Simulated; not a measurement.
input.yaml

```yaml
crystal:
  lattice:
    - [2.8934331718, 0.0, 0.0]
    - [-1.4467165859, 2.5057866309, 0.0]
    - [0.0, 0.0, 9.8369758917]
  atoms:
    - { symbol: Ta, position: [0.0, 0.0, 0.0] }
    - { symbol: Ta, position: [0.0, 0.0, 0.5] }
    - { symbol: Ta, position: [0.3333333333, 0.6666666667, 0.25] }
    - { symbol: Ta, position: [0.6666666667, 0.3333333333, 0.75] }
hamiltonian:
  xc: r2scan
  pseudopotentials:
    kind: paw
    paw:
      Ta: "pseudopotentials/Ta.paw"
basis:
  ecutwfc: 500
  fft_grid_basis: typed
kpoints:
  mp_grid: { grid: [14, 14, 4], shift: [0, 0, 0] }
magnetization:
  spin_polarized: false
scf:
  occupations: { method: fermi_dirac, width: 0.1 }
  lower_state_search: "off"
output:
  stress: true
```

Terminal output

```
Engine: dft, x86_64-unknown-linux-gnu
Pseudopotentials: kind: paw
Pseudopotential: Ta, paw, valence charge 13, recommended cutoff 500 eV (meta_gga) 
Functional definition: r2SCAN
  parameter k0 = 0.174
  parameter k1 = 0.065
  parameter a1 = 4.9479
  exchange = r2scan_x(k0 = k0, k1 = k1, a1 = a1)
  correlation = r2scan_c
Crystal: 4 atoms, lattice volume = 71.321 Å³
Basis set: ecut = 500 eV, 1799 PW (Γ), exchange–correlation on 96×96×288 points (64 copies of the dense FFT grid, shifted against one another)
Bands: 32, of which v1, the nominal top of the filled ones, is band 26 counted from 1 (25 counted from 0)
Symmetry: 24 space group operations
Space group: P63/mmc (ITA 194), of the structure as read, at distance tolerance 4.1e-5 Å
k-points: 72 of 784
Non-local potential: Ta, projectors of the file, l = 0: 3, l = 1: 2, l = 2: 2, l = 3: 1
PAW form: soft (Blöchl's): semilocal exchange-correlation on the pseudo side does not see the compensation charge
PAW frozen core: Ta, regenerated for the run's functional (the file was generated under x = pbe(κ = 0.804, μ = 0.2195149727645171), c = pbe(β = 0.06672455060314922))
PAW one-centre angular grid: Ta, 590 points (default); XC on 160 Gauss nodes
Initial density: superposition of atomic densities (neutral atoms: chi_scale 0, normalization atom), corrected by the library's trained network
Initial wavefunctions: pseudopotential atomic-orbital guess
Functional: x = r2scan, c = r2scan; τ floored in thin density (d = 2e-4 eV/Å³)
SCF iter   1: F=-39776.177900 eV  HF=-39776.129044 eV  |F-HF|=4.89e-2  |Δ(HF+E_count)|=         —  Δρ=8.11e-3  dr2=4.61e-2  dr2_τ=7.30e-2  ethr=1.77e-3  ⟨swp⟩=4.6  Hψ=9582  notcnv=0
SCF iter   2: F=-39776.211758 eV  HF=-39776.207484 eV  |F-HF|=4.27e-3  |Δ(HF+E_count)|=   7.84e-2  Δρ=5.02e-3  dr2=6.27e-3  dr2_τ=2.06e-3  ethr=8.87e-5  ⟨swp⟩=2.0  Hψ=3915  notcnv=0
SCF iter   3: F=-39776.212246 eV  HF=-39776.211838 eV  |F-HF|=4.08e-4  |Δ(HF+E_count)|=   4.35e-3  Δρ=2.07e-3  dr2=1.56e-3  dr2_τ=2.37e-4  ethr=1.21e-5  ⟨swp⟩=2.2  Hψ=3207  notcnv=0
SCF iter   4: F=-39776.212678 eV  HF=-39776.212699 eV  |F-HF|=2.09e-5  |Δ(HF+E_count)|=   8.61e-4  Δρ=2.37e-4  dr2=4.60e-5  dr2_τ=5.56e-6  ethr=3.00e-6  ⟨swp⟩=2.0  Hψ=3301  notcnv=0
SCF iter   5: F=-39776.212699 eV  HF=-39776.212699 eV  |F-HF|=1.04e-7  |Δ(HF+E_count)|=   3.51e-8  Δρ=5.30e-5  dr2=1.51e-6  dr2_τ=1.75e-7  ethr=8.85e-8  ⟨swp⟩=2.1  Hψ=2822  notcnv=0
SCF iter   6: F=-39776.212700 eV  HF=-39776.212700 eV  |F-HF|=1.90e-8  |Δ(HF+E_count)|=   3.08e-7  Δρ=6.48e-6  dr2=3.96e-8  dr2_τ=1.26e-8  ethr=1.92e-10  ⟨swp⟩=3.4  Hψ=10341  notcnv=0
SCF 1 converged in 6 iterations: F = -39776.212700 eV  dr2 = 3.96e-8
SCF converged after 6 iterations
Free energy (F): -39776.212700 eV
Harris-Foulkes:  -39776.212700 eV  (|F-HF|=1.90e-8)
Internal energy: -39776.086203 eV  (E = F + TS)
E sigma→0 (E₀):  -39776.149451 eV
Entropy (-TS):   -0.126497 eV (-31.624 meV/atom)
Fermi energy:    19.172836 eV
--- Per-component energies (eV) ---
  E_band       = -452.491165
  E_kinetic    = 1471.293476
  E_local      = -2170.704312  (includes V_loc(G=0)·N_el)
  E_nonlocal   = 60.036666
  E_hartree    = 756.684671
  E_xc         = -818.666245
  E_vxc        = -889.471350  (∫ρ·V_xc dr)
  E_paw        = -33692.127147  (= ΣΔE_a)
  E_vpaw       = -481.820204  (= ΣTr[D̂ρ^β])
  E_aug_tail   = 0.000324  (compensation charges beyond the density's cutoff)
  E_vtau       = 44.808035  (kinetic-family band-sum trace: ∫τ·v_τ [+ j·A + Jᵃ·Aᵃ] dr)
  E_ewald      = -5379.578515
  E_core_change = -3.025121  (= ΣΔE_core)
  E_smearing   = -0.126497  (= −TS)
  E_closure    = 0.000000  (closes the sum)
  Σ components = -39776.212700   (vs F -39776.212700, Δ=0.00e0)
--- Stress (GPa, compression-positive) ---
        8.710949      -0.000000       0.000000
        0.000000       8.710949       0.000000
        0.000000       0.000000       8.850914
  P = ⅓ Tr σ = 8.7576 GPa (87.576 kbar)
```

Launched by

```sh
dft run input.yaml --threads 1 --pin off --max-ram 3584MiB --backend cpu --events-out ev --progress --plain --runs-dir out
```

On 1 thread of Intel(R) Xeon(R) Platinum 8259CL CPU @ 2.50GHz (Skylake/Cascade Lake) (shared host) this took about 23 s of wall time and 20 s of CPU time.
